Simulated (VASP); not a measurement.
# HfO₂: transport in the constant relaxation-time approximation

HfO₂, Fm-3m (no. 225), 3 atoms in the cell. PBEsol, Boltzmann transport, constant relaxation time; PAW potentials Hf_pv, O (PBE set).

Dense mesh (KPOINTS_ELPH): 43 × 43 × 43.

## Input

INCAR:
```
SYSTEM = HfO2
ALGO = Normal
EDIFF = 1E-8
EFERMI = MIDGAP
ELPH_FERMI_NEDOS = 5001
ELPH_ISMEAR = -24
ELPH_MODE = TRANSPORT
ELPH_NBANDS = 27
ELPH_SCATTERING_APPROX = CRTA
ELPH_SELFEN_CARRIER_DEN = -5e19 -5e18 5e18 5e19
ELPH_SELFEN_TEMPS = 100 200 300 400 500
ENCUT = 640
GGA = PS
ISMEAR = 0
KPAR = 4
LASPH = .TRUE.
LCHARG = .FALSE.
LREAL = .FALSE.
LWAVE = .FALSE.
NELM = 100
PREC = Accurate
SIGMA = 0.01
TRANSPORT_NEDOS = 5001
TRANSPORT_RELAXATION_TIME = 1E-14
```

KPOINTS:
```
Automatic mesh
0
Gamma
  10 10 10
  0 0 0
```

KPOINTS_ELPH:
```
Automatic mesh
0
Gamma
  43 43 43
  0 0 0
```

POSCAR:
```
HfO2
1.0
    0.0000000000      2.5575000000      2.5575000000
    2.5575000000      0.0000000000      2.5575000000
    2.5575000000      2.5575000000      0.0000000000
Hf O
1 2
Direct
    0.0000000000      0.0000000000      0.0000000000
    0.7500000000      0.7500000000      0.7500000000
    0.2500000000      0.2500000000      0.2500000000
```

Commands:
```
cat potpaw_PBE.64/Hf_pv/POTCAR potpaw_PBE.64/O/POTCAR > POTCAR
mpirun -np 4 vasp_std > vasp.out
```

## Result

- Electron mobility at 300 K (cm^2/(V s)): 22
- Hole mobility at 300 K (cm^2/(V s)): 29
- Electrons less holes for that mobility (10^18 cm^-3): 5.00
- Holes less electrons for that mobility (10^18 cm^-3): 5.00
- Seebeck coefficient under electron doping at 300 K (uV/K): -428
- Seebeck coefficient under hole doping at 300 K (uV/K): 478

Transport by carrier density, chemical potential or approximation:

| approximation | T (K) | electrons less holes (cm^-3) | conductivity (S/m) | mobility (cm^2/(V s)) | Seebeck (uV/K) |
|---|---|---|---|---|---|
| CRTA | 300 | -5.00e+19 | 2.28e+04 | 28.5 | 283.8 |
| CRTA | 300 | -5.00e+18 | 2.33e+03 | 29.1 | 477.6 |
| CRTA | 300 | 5.00e+18 | 1.75e+03 | 21.8 | -428.0 |
| CRTA | 300 | 5.00e+19 | 1.7e+04 | 21.3 | -237.9 |

Limits: Conductivity, mobility and heat conductivity scale with the typed relaxation time, here the same at all temperatures, so the change of scattering with temperature is missing; runs without spin-orbit coupling miss its shifts and splittings of the bands, which are large with heavy elements; mobilities and Seebeck coefficients hold at a net 5e+18 electrons or 5e+18 holes per cm3, the lowest densities typed.

VASP 6.6.1 took 317 s on 4 cores (Intel Xeon Platinum 8375C @ 2.90GHz (Ice Lake)), a shared host.
